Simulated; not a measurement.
## NbCrF6: settings compared

The input file (plane waves):

```yaml
crystal:
  lattice:
    - [0.012053, 5.588031, -0.044805]
    - [5.536862, 0.012053, 0.032545]
    - [2.749629, 2.834222, -4.296526]
  atoms:
    - { symbol: Nb, position: [0.001927, 0.000671, 0.002145], spin: -0.4 }
    - { symbol: Cr, position: [0.502858, 0.500069, 0.01203], spin: 3.1 }
    - { symbol: F, position: [0.240262, 0.250628, 0.994257] }
    - { symbol: F, position: [0.248248, 0.755453, 0.000164] }
    - { symbol: F, position: [0.758039, 0.755862, 0.001788] }
    - { symbol: F, position: [0.758035, 0.246801, 0.003881] }
    - { symbol: F, position: [0.21276, 0.217802, 0.566358] }
    - { symbol: F, position: [0.779834, 0.779326, 0.427051] }
kpoints:
  mp_grid: { grid: [4, 4, 4], shift: [0.5, 0.5, 0.5] }
magnetization:
  spin_polarized: true
scf:
  occupations: { method: methfessel_paxton, width: 0.1876 }
hamiltonian:
  pseudopotentials: { kind: paw }
  xc: r2scan
basis:
  ecutwfc: 500
output:
  forces: true
  stress: true
  eigenvalues: true
```

Launch command:

```bash
dft run input.yaml --threads 1 --pin off --max-ram 2560MiB --backend cpu --events-out ev --progress --plain --runs-dir out
```

Origin of the cell: a strained cell with displaced atoms, so it need not be a known compound.

Output of this run (shortened):

```
SCF iter   1: F=—  HF=-12813.989259 eV  Δρ=1.18e-1  dr2=2.61e1  dr2_τ=2.13e-1  dr2_m=3.69e0  M=4.435 μB ∫|m|=4.554 μB  defer=8
SCF iter   2: F=—  HF=-12810.902035 eV  Δρ=5.98e-2  dr2=8.20e0  dr2_τ=7.86e-2  dr2_m=1.09e0  M=4.500 μB ∫|m|=4.710 μB  defer=243  κ⁻¹=1.0e0(r=1)
SCF iter   3: F=—  HF=-12809.999354 eV  Δρ=3.01e-2  dr2=7.91e-1  dr2_τ=3.72e-2  dr2_m=4.34e-1  M=3.799 μB ∫|m|=4.656 μB  defer=172  κ⁻¹=4.2e-2(r=2)
SCF iter   4: F=—  HF=-12810.399574 eV  Δρ=1.33e-2  dr2=3.76e-1  dr2_τ=1.14e-2  dr2_m=3.62e-2  M=3.600 μB ∫|m|=4.741 μB  defer=76  κ⁻¹=1.3e-2(r=3)
SCF iter   5: F=—  HF=-12810.714836 eV  Δρ=7.33e-3  dr2=1.01e-1  dr2_τ=2.84e-3  dr2_m=2.31e-3  M=3.416 μB ∫|m|=4.820 μB  defer=76  κ⁻¹=2.5e-3(r=4)
[… 8 lines left out …]
SCF iter  14: F=—  HF=-12811.089722 eV  S|Δr|=    0.00e0  Δρ=2.86e-4  dr2=1.44e-4  dr2_τ=4.25e-6  dr2_m=1.15e-5  M=3.061 μB ∫|m|=4.935 μB  defer=78  κ⁻¹=8.7e-5(r=3)
SCF iter  15: F=—  HF=-12811.089895 eV  S|Δr|=    0.00e0  Δρ=3.80e-5  dr2=4.25e-6  dr2_τ=1.38e-7  dr2_m=4.37e-7  M=3.060 μB ∫|m|=4.935 μB  defer=78  κ⁻¹=6.7e-6(r=4)
SCF iter  16: F=—  HF=-12811.089898 eV  S|Δr|=    0.00e0  Δρ=3.22e-5  dr2=1.71e-6  dr2_τ=5.31e-8  dr2_m=2.18e-7  M=3.058 μB ∫|m|=4.935 μB  defer=78  κ⁻¹=1.8e-6(r=5)
SCF iter  17: F=—  HF=-12811.089900 eV  S|Δr|=    0.00e0  Δρ=8.70e-6  dr2=9.24e-8  dr2_τ=3.77e-9  dr2_m=1.11e-8  M=3.058 μB ∫|m|=4.935 μB  κ⁻¹=4.3e-7(r=6)
SCF iter  18: F=-12811.089900 eV  HF=-12811.089900 eV  S|Δr|=    0.00e0  Δρ=3.50e-6  dr2=1.86e-8  dr2_τ=6.37e-10  dr2_m=1.73e-9  M=3.058 μB ∫|m|=4.935 μB
SCF 1 converged in 18 iterations: F = -12811.089900 eV  dr2 = 1.86e-8
this state was not tested for a lower state beside it, because cold or Methfessel-Paxton smearing, or corrected tetrahedra, fill the levels in a way that the test cannot read (fill_not_monotonic; see scf.lower_state_search)
SCF converged after 18 iterations
Magnetization: 3.0577 μB (36.0289 up, 32.9711 down)
Absolute magnetization: 4.9434 μB (∫|ρ↑−ρ↓|, with the PAW one-centre terms)
Spin contamination: 0.9075 ħ² per cell (⟨S²⟩ above its minimum at these occupations)
Per-site moments (μB) at R_I (Å): [(-0.379946, 0.752517), (3.110680, 0.814326), (-0.029222, 0.781277), (-0.021537, 0.795750), (-0.018566, 0.795191), (-0.019068, 0.793279), (0.028531, 0.771702), (0.026106, 0.752517)]
Free energy (F): -12811.089900 eV
Harris-Foulkes:  -12811.089900 eV  (|F-HF|=3.73e-8)
Internal energy: -12811.092436 eV  (E = F + TS)
E sigma→0 (E₀):  -12811.090534 eV
Entropy (-TS):   0.002536 eV (0.317 meV/atom)
Fermi energy:    5.883046 eV
--- Per-component energies (eV) ---
  E_band       = -976.448687
  E_kinetic    = 1990.617004
  E_local      = -8451.228744  (includes V_loc(G=0)·N_el)
  E_nonlocal   = 643.232787
  E_hartree    = 3336.537928
  E_xc         = -779.751692
  E_vxc        = -1129.446129  (∫ρ·V_xc dr)
  E_paw        = -5518.718162  (= ΣΔE_a)
  E_vpaw       = -781.511512  (= ΣTr[D̂ρ^β])
  E_aug_tail   = 0.006247  (compensation charges beyond the density's cutoff)
  E_vtau       = 78.808720  (kinetic-family band-sum trace: ∫τ·v_τ [+ j·A + Jᵃ·Aᵃ] dr)
  E_ewald      = -4031.134696
[… 8 lines left out …]
  atom   4  F     -1.673092     1.802307     0.020307
  atom   5  F     -1.783109    -1.780344     0.031642
  atom   6  F      1.808944    -1.862754    -0.038398
  atom   7  F     -0.057633    -0.016198     1.986709
  atom   8  F     -0.024647    -0.026093    -2.913070
  max |Σ_I F_I| component: 1.35e-4 eV/Å
--- Stress (GPa, compression-positive) ---
       10.056195       0.530969       0.083925
        0.530945       9.479323       0.196700
        0.083942       0.196684       9.831468
  P = ⅓ Tr σ = 9.7890 GPa (97.890 kbar)
```

The same input was run again with these changes:

1. `scf.algorithm` default → density_mixing
2. `scf.initial_density.chi_scale` default → 0.3
3. `scf.algorithm` default → density_mixing
4. `scf.mixing.algorithm` default → anderson; `scf.mixing.beta` default → 0.7; `scf.mixing.ndim` default → 16

```tsv
run	end	SCF iterations	P (GPa)	max force component (eV/Å)	moment (μB)	ΔE(σ→0) (meV/atom)
base	converged	18	9.79	2.913	3.06	0
1	converged	18	9.79	2.913	3.06	0.00
2	converged	20	9.79	2.913	3.06	0.00
3	converged	18	9.79	2.913	3.06	0.00
4	converged	20	9.79	2.913	3.06	0.00
```

Energies are compared only where functional, datasets, charge and starting cell are the same.

Caveats of the base run: one start, so the magnetic state may not be the lowest; the k mesh is coarse if the cell is a metal; wide smearing.

Time of the base run: 100 s on 1 thread of Intel(R) Xeon(R) 6975P-C (Granite Rapids), on a shared host, peak memory 1 GiB, from the program's own first density.
